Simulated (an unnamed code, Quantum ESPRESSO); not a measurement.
# 2H-MoTe2, 1 layer in a field-effect set-up, part 3 of 7

Aim: where the induced charge goes and how the bands change when 2H-MoTe2, 1 layer is doped by a gate.

Quantum ESPRESSO 7.5; plane-wave DFT, PBE, PseudoDojo fully relativistic norm-conserving pseudopotentials; geometry by the unnamed code with PAW datasets.

So far. Step 3 (SCF with pw.x: neutral sheet, no gate): The run needed 17 iterations to bring the estimated error under 1e-07 Ry.

## 6. Band structure: neutral sheet, no gate

The density is frozen and the levels are solved along a path.

g0.bands.in reads:

```
&control
  prefix = 'g0.bands'
  outdir = './out'
  pseudo_dir = './pseudo'
  calculation = 'bands'
  tefield = .true.
  dipfield = .true.
/
&system
  ibrav = 0
  nat = 3
  ntyp = 2
  ecutwfc = 72
  ecutrho = 288
  occupations = 'smearing'
  smearing = 'fd'
  degauss = 0.002
  edir = 3
  emaxpos = 0.213032
  eopreg = 0.01
  eamp = 0.0
  nbnd = 58
  noncolin = .true.
  lspinorb = .true.
/
&electrons
  conv_thr = 1e-07
  mixing_beta = 0.4
  electron_maxstep = 120
  mixing_mode = 'local-TF'
/
ATOMIC_SPECIES
  Te  127.6000  Te.dojo-fr-pbe-0.4-standard.upf
  Mo  95.9500  Mo.dojo-fr-pbe-0.4-standard.upf
CELL_PARAMETERS angstrom
  3.55494921264795 0.00000000000000 -0.00000000000000
  -1.77747460632398 3.07867632731662 0.00000000000000
  -0.00000000000000 -0.00000000000000 25.77410263060000
ATOMIC_POSITIONS crystal
  Te  0.333333333333 0.666666666667 0.429852891555
  Mo  0.000000000000 -0.000000000000 0.499999994385
  Te  0.333333333333 0.666666666667 0.570147114060
K_POINTS crystal_b
4
  0.0000000000 0.0000000000 0.0000000000 14
  0.5000000000 0.0000000000 0.0000000000 14
  0.3333333333 0.3333333333 0.0000000000 14
  0.0000000000 0.0000000000 0.0000000000 1
```

The run is started by

```
$ cp -r out/g0.save out/g0.bands.save
$ cp out/g0.xml out/g0.bands.xml
$ OMP_NUM_THREADS=1 mpirun -n 8 pw.x -nk 8 -in g0.bands.in > g0.bands.out
```

The program printed:

```text
[banner, memory and clock lines left out]
Program PWSCF v.7.5 starts

          URL

     Presently no symmetry can be used with electric field

     Atomic positions and unit cell read from directory:
     ./out/g0.bands.save/

     G-vector sticks info

     bravais-lattice index     =            0
     lattice parameter (alat)  =       6.7179  a.u.
     unit-cell volume          =    1903.6083 (a.u.)^3
     number of atoms/cell      =            3
     number of atomic types    =            2
     number of electrons       =        46.00
     number of Kohn-Sham states=           58
     kinetic-energy cutoff     =      72.0000  Ry
     charge density cutoff     =     288.0000  Ry
     Exchange-correlation= PBE
                           (   1   4   3   4   0   0   0)
     Non magnetic calculation with spin-orbit

     celldm(1)=   6.717880  celldm(2)=   0.000000  celldm(3)=   0.000000
     celldm(4)=   0.000000  celldm(5)=   0.000000  celldm(6)=   0.000000

     crystal axes: (cart. coord. in units of alat)
               a(1) = (   1.000000   0.000000  -0.000000 )
               a(2) = (  -0.500000   0.866025   0.000000 )
               a(3) = (  -0.000000  -0.000000   7.250203 )

     reciprocal axes: (cart. coord. in units 2 pi/alat)
               b(1) = (  1.000000  0.577350  0.000000 )
               b(2) = (  0.000000  1.154701  0.000000 )
               b(3) = (  0.000000  0.000000  0.137927 )

     PseudoPot. # 1 for Te read from file:
     ./pseudo/Te.dojo-fr-pbe-0.4-standard.upf
     Pseudo is Norm-conserving + core correction, Zval = 16.0
     Generated using ONCVPSP code by D. R. Hamann
     Using radial grid of 1324 points, 10 beta functions with:
                l(1) =   0
                l(2) =   0
                l(3) =   1
                l(4) =   1
                l(5) =   1
                l(6) =   1
                l(7) =   2
                l(8) =   2
                l(9) =   2
               l(10) =   2

     PseudoPot. # 2 for Mo read from file:
     ./pseudo/Mo.dojo-fr-pbe-0.4-standard.upf
     Pseudo is Norm-conserving + core correction, Zval = 14.0
     Generated using ONCVPSP code by D. R. Hamann
     Using radial grid of 1640 points, 10 beta functions with:
                l(1) =   0
                l(2) =   0
                l(3) =   1
                l(4) =   1
                l(5) =   1
                l(6) =   1
                l(7) =   2
                l(8) =   2
                l(9) =   2
               l(10) =   2

     atomic species   valence    mass     pseudopotential
     Te               16.00   127.60000     Te( 1.00)
     Mo               14.00    95.95000     Mo( 1.00)

     No symmetry found

   Cartesian axes

     site n.     atom                  positions (alat units)
         1        Te     tau(   1) = (  -0.0000000   0.5773503   3.1165206  )
         2        Mo     tau(   2) = (   0.0000000   0.0000000   3.6251013  )
         3        Te     tau(   3) = (  -0.0000000   0.5773503   4.1336822  )

     number of k points=    43  Fermi-Dirac smearing, width (Ry)=  0.0020
                       cart. coord. in units 2pi/alat
        k(    1) = (   0.0000000   0.0000000   0.0000000), wk =   0.0232558
        k(    2) = (   0.0357143   0.0206197   0.0000000), wk =   0.0232558
        k(    3) = (   0.0714286   0.0412393   0.0000000), wk =   0.0232558
        k(    4) = (   0.1071429   0.0618590   0.0000000), wk =   0.0232558
        k(    5) = (   0.1428571   0.0824786   0.0000000), wk =   0.0232558
        k(    6) = (   0.1785714   0.1030983   0.0000000), wk =   0.0232558
        k(    7) = (   0.2142857   0.1237179   0.0000000), wk =   0.0232558
        k(    8) = (   0.2500000   0.1443376   0.0000000), wk =   0.0232558
        k(    9) = (   0.2857143   0.1649572   0.0000000), wk =   0.0232558
        k(   10) = (   0.3214286   0.1855769   0.0000000), wk =   0.0232558
        k(   11) = (   0.3571429   0.2061965   0.0000000), wk =   0.0232558
        k(   12) = (   0.3928571   0.2268162   0.0000000), wk =   0.0232558
        k(   13) = (   0.4285714   0.2474358   0.0000000), wk =   0.0232558
        k(   14) = (   0.4642857   0.2680555   0.0000000), wk =   0.0232558
        k(   15) = (   0.5000000   0.2886751   0.0000000), wk =   0.0232558
        k(   16) = (   0.4880952   0.3092948   0.0000000), wk =   0.0232558
        k(   17) = (   0.4761905   0.3299144   0.0000000), wk =   0.0232558
        k(   18) = (   0.4642857   0.3505341   0.0000000), wk =   0.0232558
        k(   19) = (   0.4523810   0.3711537   0.0000000), wk =   0.0232558
        k(   20) = (   0.4404762   0.3917734   0.0000000), wk =   0.0232558
        k(   21) = (   0.4285714   0.4123930   0.0000000), wk =   0.0232558
        k(   22) = (   0.4166667   0.4330127   0.0000000), wk =   0.0232558
        k(   23) = (   0.4047619   0.4536324   0.0000000), wk =   0.0232558
        k(   24) = (   0.3928571   0.4742520   0.0000000), wk =   0.0232558
        k(   25) = (   0.3809524   0.4948717   0.0000000), wk =   0.0232558
        k(   26) = (   0.3690476   0.5154913   0.0000000), wk =   0.0232558
        k(   27) = (   0.3571429   0.5361110   0.0000000), wk =   0.0232558
        k(   28) = (   0.3452381   0.5567306   0.0000000), wk =   0.0232558
        k(   29) = (   0.3333333   0.5773503   0.0000000), wk =   0.0232558
        k(   30) = (   0.3095238   0.5361110   0.0000000), wk =   0.0232558
        k(   31) = (   0.2857143   0.4948717   0.0000000), wk =   0.0232558
        k(   32) = (   0.2619048   0.4536324   0.0000000), wk =   0.0232558
        k(   33) = (   0.2380952   0.4123930   0.0000000), wk =   0.0232558
        k(   34) = (   0.2142857   0.3711537   0.0000000), wk =   0.0232558
        k(   35) = (   0.1904762   0.3299144   0.0000000), wk =   0.0232558
        k(   36) = (   0.1666667   0.2886751   0.0000000), wk =   0.0232558
        k(   37) = (   0.1428571   0.2474358   0.0000000), wk =   0.0232558
        k(   38) = (   0.1190476   0.2061965   0.0000000), wk =   0.0232558
        k(   39) = (   0.0952381   0.1649572   0.0000000), wk =   0.0232558
        k(   40) = (   0.0714286   0.1237179   0.0000000), wk =   0.0232558
        k(   41) = (   0.0476190   0.0824786   0.0000000), wk =   0.0232558
        k(   42) = (   0.0238095   0.0412393   0.0000000), wk =   0.0232558
        k(   43) = (   0.0000000   0.0000000   0.0000000), wk =   0.0232558

     Dense  grid:   156743 G-vectors     FFT dimensions: (  40,  40, 270)

     The potential is recalculated from file :
     ./out/g0.bands.save/charge-density

     Adding external electric field

     Computed dipole along edir(3) :
        Dipole               -0.0002 Ry au,         -0.0005 Debye
[...]
1.6557   1.7240   2.1233   2.2539   3.6904   3.7589   4.7178   4.7660
     5.1737   5.2385

          k = 0.2857 0.4949 0.0000 ( 19691 PWs)   bands (ev):

   -60.8876 -60.8876 -37.5743 -37.5690 -37.5646 -37.5643 -37.5269 -37.5226
   -37.5187 -37.5150 -36.7753 -36.7612 -36.1114 -36.1089 -36.1082 -36.1051
   -36.0880 -36.0736 -36.0720 -36.0520 -36.0511 -36.0426 -36.0248 -36.0107
   -34.2499 -34.2331 -34.2108 -34.2089 -10.6662 -10.6367 -10.3861 -10.3831
    -4.8806  -4.7494  -4.7471  -4.4524  -3.5775  -3.4779  -3.4003  -3.0970
    -3.0046  -2.9229  -1.8323  -1.8121  -0.4526  -0.2566   1.0210   1.0368
     1.7144   1.7860   1.9052   2.0247   3.5889   3.6546   4.7949   4.8319
     5.5223   5.5969

          k = 0.2619 0.4536 0.0000 ( 19695 PWs)   bands (ev):

   -60.8880 -60.8880 -37.5739 -37.5692 -37.5653 -37.5649 -37.5263 -37.5225
   -37.5190 -37.5157 -36.7719 -36.7590 -36.1129 -36.1098 -36.1083 -36.1047
   -36.0871 -36.0744 -36.0713 -36.0523 -36.0512 -36.0432 -36.0248 -36.0128
   -34.2477 -34.2356 -34.2083 -34.2036 -10.8096 -10.7850 -10.4839 -10.4808
    -4.8736  -4.7915  -4.5897  -4.3159  -3.4614  -3.3175  -3.0694  -3.0383
    -2.9730  -2.9245  -1.7249  -1.6505  -0.5622  -0.3751   1.1514   1.1673
     1.6273   1.7320   1.7803   1.8565   3.4529   3.5102   5.0372   5.0596
     5.9197   5.9988

          k = 0.2381 0.4124 0.0000 ( 19667 PWs)   bands (ev):

   -60.8886 -60.8885 -37.5735 -37.5695 -37.5662 -37.5657 -37.5256 -37.5224
   -37.5192 -37.5166 -36.7670 -36.7557 -36.1147 -36.1110 -36.1083 -36.1044
   -36.0860 -36.0752 -36.0704 -36.0534 -36.0510 -36.0440 -36.0251 -36.0156
   -34.2442 -34.2366 -34.2053 -34.1985 -11.0059 -10.9868 -10.6168 -10.6138
    -4.7683  -4.7219  -4.3542  -4.1051  -3.4335  -3.3505  -3.0608  -2.9139
    -2.6745  -2.6710  -1.5959  -1.4568  -0.6479  -0.4677   1.1852   1.2267
     1.4373   1.5018   1.8132   1.9029   3.3237   3.3671   5.3841   5.3850
     6.2157   6.2591

          k = 0.2143 0.3712 0.0000 ( 19637 PWs)   bands (ev):

   -60.8893 -60.8893 -37.5730 -37.5699 -37.5672 -37.5666 -37.5248 -37.5223
   -37.5195 -37.5177 -36.7608 -36.7514 -36.1163 -36.1125 -36.1084 -36.1044
   -36.0847 -36.0761 -36.0696 -36.0549 -36.0507 -36.0450 -36.0258 -36.0188
   -34.2397 -34.2361 -34.2016 -34.1934 -11.2398 -11.2258 -10.7750 -10.7722
    -4.5858  -4.5679  -4.0583  -3.8419  -3.4632  -3.4436  -3.0164  -2.8765
    -2.3479  -2.2799  -1.4655  -1.2554  -0.6995  -0.5352   1.0754   1.1132
     1.4331   1.4806   1.7987   1.9052   3.2364   3.2626   5.6851   5.7248
     6.0670   6.1239

          k = 0.1905 0.3299 0.0000 ( 19617 PWs)   bands (ev):

   -60.8902 -60.8902 -37.5726 -37.5704 -37.5684 -37.5675 -37.5242 -37.5223
   -37.5199 -37.5188 -36.7535 -36.7460 -36.1178 -36.1140 -36.1085 -36.1047
   -36.0834 -36.0770 -36.0690 -36.0568 -36.0505 -36.0462 -36.0269 -36.0223
   -34.2352 -34.2346 -34.1966 -34.1881 -11.4929 -11.4832 -10.9468 -10.9446
    -4.3928  -4.3863  -3.7662  -3.6454  -3.4759  -3.4181  -2.8774  -2.7995
    -2.0442  -1.9234  -1.3492  -1.0674  -0.7361  -0.6073   1.0210   1.0401
     1.4695   1.5378   1.7418   1.8627   3.1993   3.2095   5.5359   5.5494
     5.8961   5.8963

          k = 0.1667 0.2887 0.0000 ( 19621 PWs)   bands (ev):

   -60.8912 -60.8912 -37.5723 -37.5710 -37.5695 -37.5684 -37.5239 -37.5221
   -37.5206 -37.5194 -36.7455 -36.7399 -36.1189 -36.1155 -36.1086 -36.1051
   -36.0821 -36.0779 -36.0686 -36.0591 -36.0506 -36.0474 -36.0285 -36.0258
   -34.2326 -34.2316 -34.1899 -34.1822 -11.7482 -11.7418 -11.1212 -11.1194
    -4.3248  -4.3083  -3.5924  -3.5513  -3.2320  -3.1737  -2.6665  -2.6314
    -1.7925  -1.6387  -1.2543  -0.9102  -0.7738  -0.6978   1.0508   1.1367
     1.5346   1.6283   1.6812   1.8074   3.1890   3.1907   5.2307   5.2321
     5.5538   5.5572

          k = 0.1429 0.2474 0.0000 ( 19637 PWs)   bands (ev):

   -60.8922 -60.8922 -37.5723 -37.5715 -37.5706 -37.5692 -37.5240 -37.5222
   -37.5211 -37.5195 -36.7373 -36.7334 -36.1197 -36.1168 -36.1087 -36.1057
   -36.0811 -36.0787 -36.0684 -36.0617 -36.0508 -36.0487 -36.0305 -36.0291
   -34.2309 -34.2294 -34.1815 -34.1755 -11.9916 -11.9877 -11.2883 -11.2871
    -4.4257  -4.4151  -3.3334  -3.3169  -2.9355  -2.9126  -2.4487  -2.2890
    -1.6311  -1.4925  -1.1682  -0.7989  -0.7857  -0.7688   1.1900   1.3040
     1.6157   1.7259   1.7397   1.8417   3.1705   3.1803   4.9364   4.9438
     5.2329   5.2378

          k = 0.1190 0.2062 0.0000 ( 19625 PWs)   bands (ev):

   -60.8932 -60.8932 -37.5728 -37.5722 -37.5711 -37.5699 -37.5244 -37.5232
   -37.5205 -37.5195 -36.7293 -36.7269 -36.1202 -36.1179 -36.1087 -36.1063
   -36.0804 -36.0794 -36.0686 -36.0643 -36.0511 -36.0498 -36.0328 -36.0320
   -34.2297 -34.2285 -34.1721 -34.1681 -12.2124 -12.2101 -11.4406 -11.4399
    -4.5991  -4.5938  -3.0166  -3.0127  -2.7108  -2.6491  -2.1431  -1.9157
    -1.5917  -1.5067  -1.0937  -0.7944  -0.7438  -0.7241   1.4116   1.4999
     1.6756   1.7701   2.0167   2.0784   3.1336   3.1484   4.6791   4.6895
     4.9481   4.9533

          k = 0.0952 0.1650 0.0000 ( 19577 PWs)   bands (ev):

   -60.8942 -60.8942 -37.5734 -37.5731 -37.5712 -37.5705 -37.5249 -37.5242
   -37.5199 -37.5193 -36.7220 -36.7206 -36.1203 -36.1188 -36.1085 -36.1069
   -36.0803 -36.0801 -36.0690 -36.0668 -36.0516 -36.0507 -36.0351 -36.0345
   -34.2291 -34.2283 -34.1627 -34.1605 -12.4023 -12.4011 -11.5720 -11.5716
    -4.7782  -4.7758  -2.7212  -2.7183  -2.4742  -2.4132  -1.8228  -1.6412
    -1.6006  -1.5756  -1.0613  -0.8015  -0.6834  -0.6809   1.7086   1.7526
     1.8280   1.8884   2.3600   2.3858   3.0778   3.0946   4.4617   4.4730
     4.7084   4.7130

          k = 0.0714 0.1237 0.0000 ( 19537 PWs)   bands (ev):

   -60.8950 -60.8950 -37.5740 -37.5739 -37.5713 -37.5709 -37.5253 -37.5251
   -37.5194 -37.5192 -36.7158 -36.7152 -36.1202 -36.1193 -36.1082 -36.1072
   -36.0808 -36.0806 -36.0696 -36.0687 -36.0521 -36.0515 -36.0371 -36.0365
   -34.2290 -34.2286 -34.1543 -34.1534 -12.5555 -12.5550 -11.6782 -11.6780
    -4.9347  -4.9337  -2.4847  -2.4793  -2.2247  -2.1777  -1.7196  -1.6860
    -1.5493  -1.3481  -1.0508  -0.8460  -0.6487  -0.6441   2.0363   2.0533
     2.1000   2.1006   2.6987   2.7029   3.0248   3.0400   4.2841   4.2944
     4.5193   4.5225

          k = 0.0476 0.0825 0.0000 ( 19533 PWs)   bands (ev):

   -60.8956 -60.8956 -37.5746 -37.5745 -37.5713 -37.5712 -37.5257 -37.5256
   -37.5191 -37.5190 -36.7111 -36.7109 -36.1200 -36.1195 -36.1078 -36.1073
   -36.0817 -36.0815 -36.0702 -36.0700 -36.0525 -36.0521 -36.0385 -36.0381
   -34.2292 -34.2291 -34.1478 -34.1475 -12.6677 -12.6675 -11.7561 -11.7560
    -5.0542  -5.0539  -2.3107  -2.3078  -2.0023  -1.9707  -1.7705  -1.7477
    -1.3653  -1.2575  -1.0186  -0.9144  -0.6307  -0.6280   2.2882   2.3028
     2.4298   2.4334   2.9889   2.9903   3.0265   3.0376   4.1425   4.1494
     4.3832   4.3846

          k = 0.0238 0.0412 0.0000 ( 19541 PWs)   bands (ev):

   -60.8960 -60.8960 -37.5749 -37.5749 -37.5714 -37.5714 -37.5260 -37.5260
   -37.5189 -37.5189 -36.7082 -36.7082 -36.1199 -36.1197 -36.1074 -36.1072
   -36.0824 -36.0823 -36.0707 -36.0707 -36.0528 -36.0525 -36.0393 -36.0391
   -34.2294 -34.2294 -34.1438 -34.1437 -12.7361 -12.7361 -11.8036 -11.8036
    -5.1287  -5.1287  -2.2059  -2.2055  -1.8674  -1.8592  -1.7541  -1.7481
    -1.2819  -1.2633  -0.9802  -0.9631  -0.6238  -0.6234   2.4413   2.4434
     2.6897   2.6898   3.0795   3.0806   3.2587   3.2610   4.0311   4.0330
     4.3004   4.3007

          k = 0.0000 0.0000 0.0000 ( 19553 PWs)   bands (ev):

   -60.8961 -60.8961 -37.5750 -37.5750 -37.5714 -37.5714 -37.5261 -37.5261
   -37.5188 -37.5188 -36.7073 -36.7073 -36.1198 -36.1198 -36.1072 -36.1072
   -36.0827 -36.0827 -36.0708 -36.0708 -36.0528 -36.0528 -36.0395 -36.0395
   -34.2295 -34.2295 -34.1424 -34.1424 -12.7591 -12.7591 -11.8195 -11.8195
    -5.1540  -5.1540  -2.1731  -2.1731  -1.8416  -1.8416  -1.7161  -1.7161
    -1.2739  -1.2739  -0.9706  -0.9706  -0.6223  -0.6223   2.4806   2.4806
     2.7817   2.7817   3.1309   3.1309   3.3831   3.3831   3.9750   3.9750
     4.2722   4.2722

     XML data file, pseudopotentials, collected wavefunctions

[key lines of the parts left out:]
Dipole field         -0.0000 Ry au,
```

Hardware: 8 MPI ranks of Arm Neoverse N1, shared host.

This step gave:

| Quantity | Value |
| --- | --- |
| valence top, on the run's zero | -0.1021 eV |
| conduction bottom, on the run's zero | 0.8403 eV |
| gap by band count | 0.9424 eV |

Band numbers count within the set of bands kept for display. The electronic bands at the labelled points (eV, zero at the Fermi level, which the smearing puts inside the gap; v1 is the highest filled band, c1 the lowest empty one):

| point | v4 | v3 | v2 | v1 | c1 | c2 | c3 | c4 |
| --- | --- | --- | --- | --- | --- | --- | --- | --- |
| Γ | -1.34 | -1.34 | -0.99 | -0.99 | 2.12 | 2.12 | 2.42 | 2.42 |
| halfway | -1.51 | -1.51 | -1.32 | -1.32 | 0.91 | 0.91 | 1.50 | 1.50 |
| M | -1.31 | -1.31 | -0.88 | -0.88 | 0.80 | 0.80 | 1.14 | 1.14 |
| halfway | -2.14 | -2.14 | -0.86 | -0.68 | 0.78 | 0.79 | 1.34 | 1.44 |
| K | -2.32 | -2.29 | -0.69 | -0.47 | 0.48 | 0.51 | 1.26 | 1.33 |
| halfway | -1.62 | -1.28 | -1.14 | -1.06 | 0.69 | 0.77 | 1.17 | 1.26 |
| Γ | -1.34 | -1.34 | -0.99 | -0.99 | 2.12 | 2.12 | 2.42 | 2.42 |

Along this path the valence top lies at K and the conduction bottom at K.

(Part 3 of 7 ends here.)

[Logs are printed without paths, hosts, clocks, repeated set-up lines and the standing remarks that a program may print on its own settings, such as how far it seeks lower states.]

[Hosts, paths, dates, database ids (printed as entryN), source tags and the programs' standing remarks are cut or masked in the printed files.]

[Maps of the electrostatic potential energy from the unnamed code leave out the sawtooth potential of an applied field or a dipole correction, so their vacuum need not be flat; planar profiles and work functions include it.]
